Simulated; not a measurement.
## Run, YbInGe

Input file of the program:

```yaml
crystal:
  lattice:
    - [2.27053392, 3.93268414, 0.0]
    - [-2.27053392, 3.93268414, 7.37961161]
    - [4.54106785, 0.0, 7.37961161]
  atoms:
    - { symbol: Ge, position: [0.3557, 0.311, 0.9776] }
    - { symbol: Ge, position: [0.8557, 0.811, 0.4776] }
    - { symbol: Ge, position: [0.10565, 0.22765, 0.56095] }
    - { symbol: Ge, position: [0.60565, 0.72765, 0.06095] }
    - { symbol: Yb, position: [0.00295, 0.99705, 0.99705], spin: 1.0 }
    - { symbol: Yb, position: [0.50295, 0.49705, 0.49705], spin: 1.0 }
    - { symbol: Yb, position: [0.25295, 0.74705, 0.74705], spin: 1.0 }
    - { symbol: Yb, position: [0.75295, 0.24705, 0.24705], spin: 1.0 }
    - { symbol: In, position: [0.15, 0.5167, 0.1833] }
    - { symbol: In, position: [0.65, 0.0167, 0.6833] }
    - { symbol: In, position: [0.39995, 0.93335, 0.26665] }
    - { symbol: In, position: [0.89995, 0.43335, 0.76665] }
kpoints:
  mp_grid: { grid: [4, 3, 3], shift: [0.5, 0.0, 0.0] }
  band_path:
    path:
      - [0.0, 0.0, 0.0]
      - [2.6e-07, 0.50000006, -0.49999981]
      - [0.33333372, 0.66666692, -0.33333321]
      - [0.0, 0.0, 0.0]
      - [0.0, -0.5, -0.5]
      - [2.6e-07, 6.0e-08, -0.99999981]
      - [0.33333372, 0.16666692, -0.83333321]
      - [0.0, -0.5, -0.5]
    npoints: 7
magnetization:
  spin_polarized: true
scf:
  occupations: { method: gaussian, width: 0.0219 }
  lower_state_search: "off"
  max_iter: 200
hamiltonian:
  pseudopotentials: { kind: paw }
  xc: pbe
  hubbard:
    projectors: all-electron-ortho-atomic
    sites: [{ species: Yb, l: f, u: 5.09, j: 0.42 }]
basis:
  ecutwfc: 420
  fft_grid_basis: typed
output:
  forces: true
  stress: true
  eigenvalues: true
  bader: true
  populations: true
  elf: true
  write_potential: true
  volumetric_format: npy
  dos:
    e_range: [-12, 8]
    de: 0.05
    projected: { site_lists: { Ge: [Ge], In: [In], Yb: [Yb] } }
checkpoint:
  read: saved_state
```

The run starts from an earlier solution of this cell. The state carries no moments; the state need not be the lowest.

Excerpt of what it printed:

```
Ge: projections on atomic orbitals take those of the free atom [Ar] 3d10 4s2 4p2, of charge +0.00 (hamiltonian.pseudopotentials.projection_atoms); the dataset's partial waves leave at most 1.2e-6 of an orbital's norm unspanned inside its sphere
Yb: projections on atomic orbitals take those of the free atom [Kr 4d10] 4f14 5s2 5p6 5d0 6s2, of charge +0.00 (hamiltonian.pseudopotentials.projection_atoms); the dataset's partial waves leave at most 1.5e-4 of an orbital's norm unspanned inside its sphere
In: projections on atomic orbitals take those of the free atom [Kr] 4d10 5s2 5p1, of charge +0.00 (hamiltonian.pseudopotentials.projection_atoms); the dataset's partial waves leave at most 3.8e-6 of an orbital's norm unspanned inside its sphere
Pseudopotentials: kind: paw
Pseudopotential: Ge, paw, valence charge 14, recommended cutoff 420 eV (normal), Ge.paw
Pseudopotential: Yb, paw, valence charge 24, recommended cutoff 420 eV (normal), Yb.paw
Pseudopotential: In, paw, valence charge 13, recommended cutoff 420 eV (normal), In.paw
Functional definition: PBE
  exchange = pbe_x(kappa = kappa, mu = beta*pi^2/3)
  correlation = pbe_c(beta = beta)
Crystal: 12 atoms, lattice volume = 263.579 Å³
Basis set: ecut = 420 eV, 5127 PW (Γ), exchange–correlation on 64×120×120 points (8 copies of the dense FFT grid, shifted against one another)
Bands: 125, of which v1, the nominal top of the filled ones, is band 102 counted from 1 (101 counted from 0)
Symmetry: 2 space group operations
Space group: Cc (ITA 9), of the structure as read, at distance tolerance 6.4e-5 Å
Magnetic group: BNS 9.37 (UNI 44), of the structure as read, at distance tolerance 6.4e-5 Å
k-points: 18 of 36 (time reversal used)
Initial density: read from a saved state, or passed on in memory by an earlier SCF of this step, an earlier step, the calling program or the single point that the run made first
Starting moments: Σ|m| = 4 μB on 4 of 12 sites; this step starts from the density that it was given
Functional: x = pbe(κ = 0.804, μ = 0.2195), c = pbe(β = 0.0667)
SCF iter   1: F=—  Δρ=1.75e-3  dr2=2.26e-2  dr2_m=1.77e-4  M=-0.000 μB ∫|m|=0.005 μB
SCF iter   2: F=—  Δρ=7.54e-4  dr2=3.43e-3  dr2_m=8.82e-5  M=0.000 μB ∫|m|=0.004 μB
SCF iter   3: F=—  Δρ=4.76e-4  dr2=1.07e-3  dr2_m=4.39e-5  M=0.000 μB ∫|m|=0.003 μB
SCF iter   4: F=—  Δρ=1.52e-4  dr2=7.16e-5  dr2_m=2.19e-5  M=0.000 μB ∫|m|=0.002 μB
SCF iter   5: F=—  Δρ=1.29e-4  dr2=8.40e-5  dr2_m=1.09e-5  M=0.000 μB ∫|m|=0.002 μB
SCF iter   6: F=—  Δρ=7.06e-5  dr2=2.17e-5  dr2_m=5.43e-6  M=0.000 μB ∫|m|=0.001 μB
SCF iter   7: F=—  Δρ=3.65e-5  dr2=2.18e-6  dr2_m=2.72e-6  M=0.000 μB ∫|m|=0.001 μB
SCF iter   8: F=—  Δρ=2.50e-5  dr2=2.80e-7  dr2_m=1.36e-6  M=0.000 μB ∫|m|=0.001 μB
SCF iter   9: F=—  Δρ=1.79e-5  dr2=2.06e-6  dr2_m=2.41e-7  M=0.000 μB ∫|m|=0.000 μB
SCF iter  10: F=-94752.7892 eV  Δρ=4.20e-6  dr2=8.56e-8  dr2_m=3.34e-9  M=0.000 μB ∫|m|=0.000 μB
SCF iter  11: F=—  Δρ=3.56e-6  dr2=1.17e-7  dr2_m=8.10e-11  M=0.000 μB ∫|m|=0.000 μB
SCF iter  12: F=-94752.7892 eV  Δρ=4.91e-7  dr2=1.89e-9  dr2_m=6.86e-11  M=0.000 μB ∫|m|=0.000 μB
Magnetization: 0.0000 μB (102.0000 up, 102.0000 down)
Absolute magnetization: 0.0001 μB (∫|ρ↑−ρ↓|, with the PAW one-centre terms)
Spin contamination: 0.0000 ħ² per cell (⟨S²⟩ above its minimum at these occupations)
Per-site moments (μB) at R_I (Å): [(5.116e-7, 1.1145), (5.116e-7, 1.1145), (4.765e-7, 1.1145), (4.765e-7, 1.1145), (1.256e-6, 1.2493), (1.256e-6, 1.2493), (1.269e-6, 1.2493), (1.269e-6, 1.2493), (1.151e-6, 1.1145), (1.151e-6, 1.1145), (1.196e-6, 1.1145), (1.196e-6, 1.1145)]
Free energy (F): -94752.7892 eV
Harris-Foulkes:  -94752.7892 eV  (|F-HF|=5.53e-10)
Internal energy: -94752.7878 eV  (E = F + TS)
E sigma→0 (E₀):  -94752.7885 eV
Entropy (-TS):   -0.0014 eV (-0.118 meV/atom)
Fermi energy:    13.7135 eV
--- Per-component energies (eV) ---
  E_band       = -43.6150
  E_kinetic    = 2858.8595
  E_local      = -35968.0928  (includes V_loc(G=0)·N_el)
  E_nonlocal   = 5363.9056
  E_hartree    = 15666.1834
  E_xc         = -1829.5510
  E_vxc        = -1486.5235  (∫ρ·V_xc dr)
  E_hubbard    = 0.8401  (on-site DFT+U / exact-exchange correction)
  E_vhub       = -128.2331  (the Hubbard potential's part of the band-sum identity)
  E_paw        = -54125.3342  (= ΣΔE_a)
  E_vpaw       = -2015.9004  (= ΣTr[D̂ρ^β])
  E_aug_tail   = 0.0014  (compensation charges beyond the density's cutoff)
  E_ewald      = -26719.5998
  E_smearing   = -0.0014  (= −TS)
--- Forces (eV/Å), atoms counted from 1 ---
  atom   1  Ge    -0.0588     0.0232    -0.2214
  atom   2  Ge    -0.0588     0.0232    -0.2214
  atom   3  Ge     0.0516    -0.0372    -0.2214
  atom   4  Ge     0.0516    -0.0372    -0.2214
  atom   5  Yb     0.0067     0.0022    -0.3541
  atom   6  Yb     0.0067     0.0022    -0.3541
  atom   7  Yb    -0.0029     0.0087    -0.3542
  atom   8  Yb    -0.0029     0.0087    -0.3542
  atom   9  In    -0.0331     0.0198     0.5756
  atom  10  In    -0.0331     0.0198     0.5756
  atom  11  In     0.0365    -0.0167     0.5756
  atom  12  In     0.0365    -0.0167     0.5756
--- Stress (GPa, compression-positive) ---
        9.4572       0.0917       0.0421
        0.0917       9.5654       0.0724
        0.0421       0.0724       5.9270
  P = ⅓ Tr σ = 8.3165 GPa (83.165 kbar)
--- Bader charges: 12 sites ---
  site symbol  charge [e]  shift [e]    m [muB]
     0     Ge     -0.8994     0.0001     0.0000
     1     Ge     -0.8994     0.0001     0.0000
     2     Ge     -0.8994     0.0001     0.0000
     3     Ge     -0.8994     0.0001     0.0000
     4     Yb      1.0929     0.0000     0.0000
     5     Yb      1.0929     0.0000     0.0000
     6     Yb      1.0929     0.0000     0.0000
     7     Yb      1.0929     0.0000     0.0000
     8     In     -0.1935     0.0001     0.0000
     9     In     -0.1935     0.0001     0.0000
    10     In     -0.1935     0.0001     0.0000
    11     In     -0.1935     0.0001     0.0000
```

Origin: a known structure type with other elements, at an estimated volume, so it need not be a known compound. Caveats: the k mesh is coarse if the cell is a metal.

The run behind this (12 atoms in its input) took 4.1 min on 2 threads (processor not recorded). The program was a development build.
